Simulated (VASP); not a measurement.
# GW on GaAs, part 4 of 5

Aim: the quasiparticle gap of GaAs, and what it costs to get it. The cell is of the zinc-blende type, one of the forms listed for this formula. The start is a cell from a database of measured crystal structures.

VASP 6.6.1, plane waves and PAW; the level of theory is named at each step.

So far, quasiparticle gap on the mesh (eV): step 3 (G0W0, functional r2SCAN, start r2SCAN, G0W0 on r2SCAN) 1.63; step 7 (G0W0, functional HSE with 0.08 exact exchange, start HSE with 0.08 exact …) 1.53; step 10 (G0W0, functional HSE with 0.16 exact exchange, start HSE with 0.16 exact …) 1.67.

### 13. G0W0, functional HSE with 0.25 exact exchange, start HSE with 0.25 exact exchange

This step: G0W0 on HSE with 0.25 exact exchange; plane waves and PAW (As_GW, Ga_d_GW) (VASP 6.6.1).

G0W0 keeps orbitals and screening fixed and shifts each of the lowest NBANDSGW levels once.

INCAR

```
SYSTEM = GaAs
PREC = Accurate
ENCUT = 430
ISMEAR = 0
SIGMA = 0.01
LREAL = .FALSE.
LHFCALC = .TRUE.
AEXX = 0.25
GGA = PE
LASPH = .TRUE.
NBANDS = 136
PRECFOCK = Fast
HFSCREEN = 0.2
ALGO = EVGW0
NELMGW = 1
ENCUTGW = 120
NOMEGA = 64
NBANDSGW = 24
LWAVE = .FALSE.
LCHARG = .FALSE.
```

POSCAR

```
GaAs
1.0
    0.0000000000      2.8268500000      2.8268500000
    2.8268500000      0.0000000000      2.8268500000
    2.8268500000      2.8268500000      0.0000000000
As Ga
1 1
Direct
    0.7500000000      0.7500000000      0.7500000000
    0.0000000000      0.0000000000      0.0000000000
```

KPOINTS

```
Automatic mesh
0
Gamma
6 6 6
0 0 0
```

Potentials, in the order of the species: As_GW and Ga_d_GW (PBE family, release 64).

The WAVECAR or CHGCAR of an earlier step is read.

Command:

```bash
$ mpirun -np 8 vasp_std
```

Output:

```text
[banner, memory and clock lines left out]
running    8 mpi-ranks, on    1 nodes
[...]
[... a notice as in an earlier step ...]

 [... a notice as in an earlier step ...]

 LDA part: xc-table for (Slater+PW92), standard interpolation
 found WAVECAR, reading the header
 POSCAR, INCAR and KPOINTS ok, starting setup
[...]
reading WAVECAR
 the WAVECAR file was read successfully
 initial charge from wavefunction
 available memory per node:     91.72 GB, setting MAXMEM to     93924

 The Fermi energy was updated, please check that it is located mid-gap
 values below the HOMO (VB) or above the LUMO (CB) will cause erroneous energies
 E-fermi :   4.1225

 calculate exact exchange contribution
 the WAVEDER file was read successfully
energies w=
    0.000    0.000    0.469    0.000    0.937    0.000    1.403    0.000
    1.865    0.000    2.324    0.000    2.778    0.000    3.228    0.000
    3.671    0.000    4.108    0.000    4.539    0.000    4.965    0.000
[...]
total number of BLAS operations       2016.28 Gflops
NQ=  12   -0.3333    0.3333    0.0000,
|.........|.........|.........|.........|.........|.........|.........|.........
 performed      14851000 updates of chi_q(r,r)
 total number of BLAS operations       2222.64 Gflops
NQ=  13    0.5000    0.5000    0.0000,
|.........|.........|.........|.........|.........|.........|.........|.........
 performed      15645000 updates of chi_q(r,r)
 total number of BLAS operations       2323.50 Gflops
NQ=  14    0.5000    0.3333    0.1667,
|.........|.........|.........|.........|.........|.........|.........|.........
 performed      17444000 updates of chi_q(r,r)
 total number of BLAS operations       2566.77 Gflops
NQ=  15   -0.3333    0.3333    0.1667,
|.........|.........|.........|.........|.........|.........|.........|.........
 performed      19138000 updates of chi_q(r,r)
 total number of BLAS operations       2803.03 Gflops
NQ=  16   -0.3333    0.5000    0.1667,
|.........|.........|.........|.........|.........|.........|.........|.........
 performed      20539000 updates of chi_q(r,r)
 total number of BLAS operations       3010.36 Gflops
 resolving degeneracies of screened two electron integrals

 calculate QP shifts <psi_nk| G(iteration)W_0 |psi_nk>: iteration 1
 entering main loop
```

Wall time 7.1 min (8 MPI ranks of AMD EPYC 7R43, shared host); peak memory 2.8 GiB; 56 min of CPU time.

From OUTCAR (step 13):

```text
 QP shifts <psi_nk| G(iteration)W_0 |psi_nk>: iteration 1
 for sc-GW calculations column KS-energies equals QP-energies in previous step
 and V_xc(KS)=  KS-energies - (<T + V_ion + V_H > + <T+V_H+V_ion>^1  + <V_x>^1)
 k-point   1 :       0.0000    0.0000    0.0000
  band No.  KS-energies  QP-energies   sigma(KS)   V_xc(KS)     V^pw_x(r,r')   Z            occupation Imag(sigma)
    ...
      6     -10.5355      -9.9133     -11.8451     -12.7874     -18.0801       0.6602       2.0000       0.8818
      7       3.4238       3.2641     -12.4555     -12.2535     -13.4772       0.7906       2.0000       0.0357
      8       3.4238       3.2641     -12.4555     -12.2535     -13.4772       0.7906       2.0000       0.0357
      9       3.4238       3.2641     -12.4555     -12.2535     -13.4772       0.7906       2.0000       0.0357
     10       4.8212       5.0828     -10.5469     -10.8754      -7.0824       0.7966       0.0000      -0.0506
     11       7.9744       7.8737      -9.6597      -9.5309      -5.5455       0.7815       0.0000      -0.0685
     12       7.9744       7.8737      -9.6597      -9.5309      -5.5455       0.7815       0.0000      -0.0685
     13       7.9744       7.8737      -9.6597      -9.5309      -5.5455       0.7815       0.0000      -0.0685
    ...

[... 2 parts as in an earlier step ...]

[... 1 further part left out ...]
[key lines of the parts left out:]
E-fermi :   4.1225
```

GW takes the gap from 1.397 to 1.819 eV. That is +192 meV against G0W0 on r2SCAN. Spin-orbit coupling is left out. The value holds for 136 bands, ENCUTGW = 120 eV and this mesh, and isn't shown to be converged in them.

### 14. Another starting point, functional HSE with 0.33 exact exchange

This step: HSE with 0.33 exact exchange; plane waves and PAW (As_GW, Ga_d_GW) (VASP 6.6.1).

To see how much the result owes to its start, the ground state is made again with HSE with 0.33 exact exchange. EDIFF is tight for accurate orbitals, and a narrow smearing avoids fractional occupations.

INCAR

```
SYSTEM = GaAs
PREC = Accurate
ENCUT = 430
EDIFF = 1E-08
NELM = 100
ISMEAR = 0
SIGMA = 0.01
LREAL = .FALSE.
ALGO = Normal
LHFCALC = .TRUE.
AEXX = 0.33
GGA = PE
LASPH = .TRUE.
NBANDS = 15
PRECFOCK = Fast
LORBIT = 11
LWAVE = .TRUE.
LCHARG = .FALSE.
KPAR = 8
HFSCREEN = 0.2
```

POSCAR is that of step 13.

KPOINTS is that of step 13.

Command:

```bash
$ mpirun -np 8 vasp_std
```

Output:

```text
[... set-up lines as in an earlier step ...]
 entering main loop
       N       E                     dE             d eps       ncg     rms          rms(c)
DAV:   1    -0.103890040880E+02   -0.10389E+02   -0.99215E-01   741   0.237E+01    0.837E-01
DAV:   2    -0.103789529314E+02    0.10051E-01   -0.97839E-02   775   0.653E+00    0.445E-01
DAV:   3    -0.103766174941E+02    0.23354E-02   -0.11866E-02   669   0.246E+00    0.228E-01
DAV:   4    -0.103759979941E+02    0.61950E-03   -0.89210E-04   638   0.393E-01    0.122E-01
[...]
DAV:  14    -0.103757909444E+02    0.24438E-07   -0.78338E-09   361   0.646E-04    0.637E-04
DAV:  15    -0.103757909294E+02    0.14927E-07   -0.29458E-09   331   0.518E-04    0.382E-04
DAV:  16    -0.103757909237E+02    0.56975E-08   -0.25852E-09   345   0.392E-04
   1 F= -.10375791E+02 E0= -.10375791E+02  d E =-.653838E-59
 writing wavefunctions
```

Run time: 6.3 min. Hardware: 8 MPI ranks; peak memory 1.8 GiB; 50 min of CPU time.

OUTCAR, selected parts (step 14):

```text
 POSITION                                       TOTAL-FORCE (eV/Angst)
 -----------------------------------------------------------------------------------
      4.24027      4.24027      4.24027         0.000000      0.000000      0.000000
      0.00000      0.00000      0.00000        -0.000000     -0.000000     -0.000000
 -----------------------------------------------------------------------------------
    total drift:                               -0.000043     -0.000032     -0.000035

  FREE ENERGIE OF THE ION-ELECTRON SYSTEM (eV)
  ---------------------------------------------------
  free  energy   TOTEN  =       -10.3757909237 eV

  energy  without entropy=      -10.3757909237  energy(sigma->0) =      -10.37579092

[... 2 parts as in an earlier step ...]

[... 1 further part left out ...]
[key lines of the parts left out:]
E-fermi :   3.3872
```

### 15. Empty bands, functional HSE with 0.33 exact exchange

The next step needs empty bands that the ground-state run didn't converge, so the Hamiltonian is diagonalised exactly for NBANDS bands, in a single step. LOPTICS writes the k-derivatives of the orbitals (WAVEDER), which give the long-wavelength limit of the screening.

INCAR

```
SYSTEM = GaAs
PREC = Accurate
ENCUT = 430
ISMEAR = 0
SIGMA = 0.01
LREAL = .FALSE.
LHFCALC = .TRUE.
AEXX = 0.33
GGA = PE
LASPH = .TRUE.
NBANDS = 136
PRECFOCK = Fast
HFSCREEN = 0.2
ALGO = Exact
NELM = 1
LWAVE = .TRUE.
LCHARG = .FALSE.
LOPTICS = .TRUE.
NEDOS = 1000
CSHIFT = 0.1
```

POSCAR is that of step 14.

KPOINTS is that of step 14.

The run starts from files that an earlier step left in the folder.

Command:

```bash
$ mpirun -np 8 vasp_std
```

Output:

```text
[... set-up lines as in an earlier step ...]
 entering main loop
       N       E                     dE             d eps       ncg     rms          rms(c)
DIA:   1    -0.103757909277E+02   -0.10376E+02    0.00000E+00     0   0.000E+00
   1 F= -.10375791E+02 E0= -.10375791E+02  d E =-.256885E-18
 writing wavefunctions
 optical routines
 imaginary and real dielectric function
 recalculating local potential from charge density
 direction            1
 direction            2
 direction            3
```

Elapsed: 35 min, on 8 MPI ranks; peak memory 2.2 GiB.

Parts of OUTCAR (step 15):

```text
 POSITION                                       TOTAL-FORCE (eV/Angst)
 -----------------------------------------------------------------------------------
      4.24027      4.24027      4.24027        -0.000000     -0.000000     -0.000000
      0.00000      0.00000      0.00000         0.000000      0.000000      0.000000
 -----------------------------------------------------------------------------------
    total drift:                               -0.000043     -0.000032     -0.000035

  FREE ENERGIE OF THE ION-ELECTRON SYSTEM (eV)
  ---------------------------------------------------
  free  energy   TOTEN  =       -10.3757909277 eV

  energy  without entropy=      -10.3757909277  energy(sigma->0) =      -10.37579093

[... 2 parts as in an earlier step ...]

[... 1 further part left out ...]
[key lines of the parts left out:]
E-fermi :   3.3324
```

### 16. G0W0, functional HSE with 0.33 exact exchange, start HSE with 0.33 exact exchange

This step: G0W0 on HSE with 0.33 exact exchange; plane waves and PAW (As_GW, Ga_d_GW) (VASP 6.6.1).

One pass of GW corrects the levels to first order, with G and W from the starting orbitals.

INCAR

```
SYSTEM = GaAs
PREC = Accurate
ENCUT = 430
ISMEAR = 0
SIGMA = 0.01
LREAL = .FALSE.
LHFCALC = .TRUE.
AEXX = 0.33
GGA = PE
LASPH = .TRUE.
NBANDS = 136
PRECFOCK = Fast
HFSCREEN = 0.2
ALGO = EVGW0
NELMGW = 1
ENCUTGW = 120
NOMEGA = 64
NBANDSGW = 24
LWAVE = .FALSE.
LCHARG = .FALSE.
```

POSCAR is that of step 15.

KPOINTS is that of step 15.

The run starts from files that an earlier step left in the folder.

Command:

```bash
$ mpirun -np 8 vasp_std
```

Output:

```text
[banner, memory and clock lines left out]
running    8 mpi-ranks, on    1 nodes
[...]
[... a notice as in an earlier step ...]

 [... a notice as in an earlier step ...]

 LDA part: xc-table for (Slater+PW92), standard interpolation
 found WAVECAR, reading the header
 POSCAR, INCAR and KPOINTS ok, starting setup
[...]
reading WAVECAR
 the WAVECAR file was read successfully
 initial charge from wavefunction
 available memory per node:     92.61 GB, setting MAXMEM to     94832

 The Fermi energy was updated, please check that it is located mid-gap
 values below the HOMO (VB) or above the LUMO (CB) will cause erroneous energies
 E-fermi :   4.1308

 calculate exact exchange contribution
 the WAVEDER file was read successfully
energies w=
    0.000    0.000    0.487    0.000    0.972    0.000    1.455    0.000
    1.935    0.000    2.411    0.000    2.882    0.000    3.348    0.000
    3.808    0.000    4.262    0.000    4.709    0.000    5.150    0.000
[...]
total number of BLAS operations       2016.28 Gflops
NQ=  12   -0.3333    0.3333    0.0000,
|.........|.........|.........|.........|.........|.........|.........|.........
 performed      14851000 updates of chi_q(r,r)
 total number of BLAS operations       2222.64 Gflops
NQ=  13    0.5000    0.5000    0.0000,
|.........|.........|.........|.........|.........|.........|.........|.........
 performed      15645000 updates of chi_q(r,r)
 total number of BLAS operations       2323.50 Gflops
NQ=  14    0.5000    0.3333    0.1667,
|.........|.........|.........|.........|.........|.........|.........|.........
 performed      17444000 updates of chi_q(r,r)
 total number of BLAS operations       2566.77 Gflops
NQ=  15   -0.3333    0.3333    0.1667,
|.........|.........|.........|.........|.........|.........|.........|.........
 performed      19138000 updates of chi_q(r,r)
 total number of BLAS operations       2803.03 Gflops
NQ=  16   -0.3333    0.5000    0.1667,
|.........|.........|.........|.........|.........|.........|.........|.........
 performed      20539000 updates of chi_q(r,r)
 total number of BLAS operations       3010.36 Gflops
 resolving degeneracies of screened two electron integrals

 calculate QP shifts <psi_nk| G(iteration)W_0 |psi_nk>: iteration 1
 entering main loop
```

Wall time 6.3 min (8 MPI ranks); peak memory 2.8 GiB; 50 min of CPU time.

Parts of OUTCAR (step 16):

```text
 QP shifts <psi_nk| G(iteration)W_0 |psi_nk>: iteration 1
 for sc-GW calculations column KS-energies equals QP-energies in previous step
 and V_xc(KS)=  KS-energies - (<T + V_ion + V_H > + <T+V_H+V_ion>^1  + <V_x>^1)
 k-point   1 :       0.0000    0.0000    0.0000
  band No.  KS-energies  QP-energies   sigma(KS)   V_xc(KS)     V^pw_x(r,r')   Z            occupation Imag(sigma)
    ...
      6     -11.0660     -10.1252     -11.9182     -13.3159     -18.0698       0.6731       2.0000       0.8851
      7       3.2746       3.2155     -12.4727     -12.3986     -13.5086       0.7980       2.0000       0.0360
      8       3.2746       3.2155     -12.4727     -12.3986     -13.5086       0.7980       2.0000       0.0360
      9       3.2746       3.2155     -12.4727     -12.3986     -13.5086       0.7980       2.0000       0.0360
     10       4.9869       5.1682     -10.4361     -10.6625      -6.9527       0.8009       0.0000      -0.0508
     11       8.1040       7.9504      -9.5729      -9.3788      -5.5077       0.7913       0.0000      -0.0674
     12       8.1040       7.9504      -9.5729      -9.3788      -5.5077       0.7913       0.0000      -0.0674
     13       8.1040       7.9504      -9.5729      -9.3788      -5.5077       0.7913       0.0000      -0.0674
    ...

[... 2 parts as in an earlier step ...]

[... 1 further part left out ...]
[key lines of the parts left out:]
E-fermi :   4.1308
```

GW takes the gap from 1.712 to 1.953 eV. That is +326 meV against G0W0 on r2SCAN. Spin-orbit coupling is left out. The value holds for 136 bands, ENCUTGW = 120 eV and this mesh, and isn't shown to be converged in them.

### 17. Another starting point, functional HSE with 0.42 exact exchange

This step: HSE with 0.42 exact exchange; plane waves and PAW (As_GW, Ga_d_GW) (VASP 6.6.1).

To see how much the result owes to its start, the ground state is made again with HSE with 0.42 exact exchange. A small SIGMA keeps every occupation at zero or full.

INCAR

```
SYSTEM = GaAs
PREC = Accurate
ENCUT = 430
EDIFF = 1E-08
NELM = 100
ISMEAR = 0
SIGMA = 0.01
LREAL = .FALSE.
ALGO = Normal
LHFCALC = .TRUE.
AEXX = 0.42
GGA = PE
LASPH = .TRUE.
NBANDS = 15
PRECFOCK = Fast
LORBIT = 11
LWAVE = .TRUE.
LCHARG = .FALSE.
KPAR = 8
HFSCREEN = 0.2
```

POSCAR is that of step 16.

KPOINTS is that of step 16.

Command:

```bash
$ mpirun -np 8 vasp_std
```

Output:

```text
[... set-up lines as in an earlier step ...]
 entering main loop
       N       E                     dE             d eps       ncg     rms          rms(c)
DAV:   1    -0.110237584072E+02   -0.11024E+02   -0.15478E+00   734   0.302E+01    0.101E+00
DAV:   2    -0.110170597184E+02    0.66987E-02   -0.14036E-01   768   0.722E+00    0.582E-01
DAV:   3    -0.110123351211E+02    0.47246E-02   -0.22185E-02   662   0.342E+00    0.303E-01
DAV:   4    -0.110111275255E+02    0.12076E-02   -0.18584E-03   613   0.644E-01    0.161E-01
[...]
DAV:  13    -0.110107369960E+02    0.10845E-07   -0.21302E-08   591   0.126E-03    0.128E-03
DAV:  14    -0.110107369855E+02    0.10460E-07   -0.72445E-09   374   0.849E-04    0.753E-04
DAV:  15    -0.110107369875E+02   -0.19950E-08   -0.41949E-09   324   0.525E-04
   1 F= -.11010737E+02 E0= -.11010737E+02  d E =-.412603E-20
 writing wavefunctions
```

Elapsed: 6 min, on 8 MPI ranks; peak memory 1.8 GiB; 48 min of CPU time.

From OUTCAR (step 17):

```text
 POSITION                                       TOTAL-FORCE (eV/Angst)
 -----------------------------------------------------------------------------------
      4.24027      4.24027      4.24027         0.000000      0.000000      0.000000
      0.00000      0.00000      0.00000        -0.000000     -0.000000     -0.000000
 -----------------------------------------------------------------------------------
    total drift:                               -0.000052      0.000013     -0.000012

  FREE ENERGIE OF THE ION-ELECTRON SYSTEM (eV)
  ---------------------------------------------------
  free  energy   TOTEN  =       -11.0107369875 eV

  energy  without entropy=      -11.0107369875  energy(sigma->0) =      -11.01073699

[... 2 parts as in an earlier step ...]

[... 1 further part left out ...]
[key lines of the parts left out:]
E-fermi :   3.1620
```

### 18. Empty bands, functional HSE with 0.42 exact exchange

The next step needs empty bands that the ground-state run didn't converge, so the Hamiltonian is diagonalised exactly for NBANDS bands, in a single step. LOPTICS writes the k-derivatives of the orbitals (WAVEDER), which give the long-wavelength limit of the screening.

INCAR

```
SYSTEM = GaAs
PREC = Accurate
ENCUT = 430
ISMEAR = 0
SIGMA = 0.01
LREAL = .FALSE.
LHFCALC = .TRUE.
AEXX = 0.42
GGA = PE
LASPH = .TRUE.
NBANDS = 136
PRECFOCK = Fast
HFSCREEN = 0.2
ALGO = Exact
NELM = 1
LWAVE = .TRUE.
LCHARG = .FALSE.
LOPTICS = .TRUE.
NEDOS = 1000
CSHIFT = 0.1
```

POSCAR is that of step 17.

KPOINTS is that of step 17.

The WAVECAR or CHGCAR of an earlier step is read.

Command:

```bash
$ mpirun -np 8 vasp_std
```

Output:

```text
[... set-up lines as in an earlier step ...]
 entering main loop
       N       E                     dE             d eps       ncg     rms          rms(c)
DIA:   1    -0.110107369706E+02   -0.11011E+02    0.00000E+00     0   0.000E+00
   1 F= -.11010737E+02 E0= -.11010737E+02  d E =-.220340E-16
 writing wavefunctions
 optical routines
 imaginary and real dielectric function
 recalculating local potential from charge density
 direction            1
 direction            2
 direction            3
```

It took 37 min on 8 MPI ranks; peak memory 2.2 GiB.

From OUTCAR (step 18):

```text
 POSITION                                       TOTAL-FORCE (eV/Angst)
 -----------------------------------------------------------------------------------
      4.24027      4.24027      4.24027        -0.000000     -0.000000     -0.000000
      0.00000      0.00000      0.00000         0.000000      0.000000      0.000000
 -----------------------------------------------------------------------------------
    total drift:                               -0.000049     -0.000036     -0.000041

  FREE ENERGIE OF THE ION-ELECTRON SYSTEM (eV)
  ---------------------------------------------------
  free  energy   TOTEN  =       -11.0107369706 eV

  energy  without entropy=      -11.0107369706  energy(sigma->0) =      -11.01073697

[... 2 parts as in an earlier step ...]

[... 1 further part left out ...]
[key lines of the parts left out:]
E-fermi :   3.1546
```

[end of part 4 of 5]

[Lines on the potential files, build, host, timing and source positions are cut from VASP's logs without a mark.]

[Logs are printed without paths, hosts, clocks, repeated set-up lines and the standing remarks that a program may print on its own settings, such as how far it seeks lower states.]

[Hosts, paths, dates, database ids (printed as entryN), source tags and the programs' standing remarks are cut or masked in the printed files.]

[Pressures printed for these runs are not shown converged in the cutoff: they can be off by several GPa and have the wrong sign.]

[In band tables of VASP the shares of atoms and orbitals are scaled to a sum of 1 inside the atoms' spheres.]
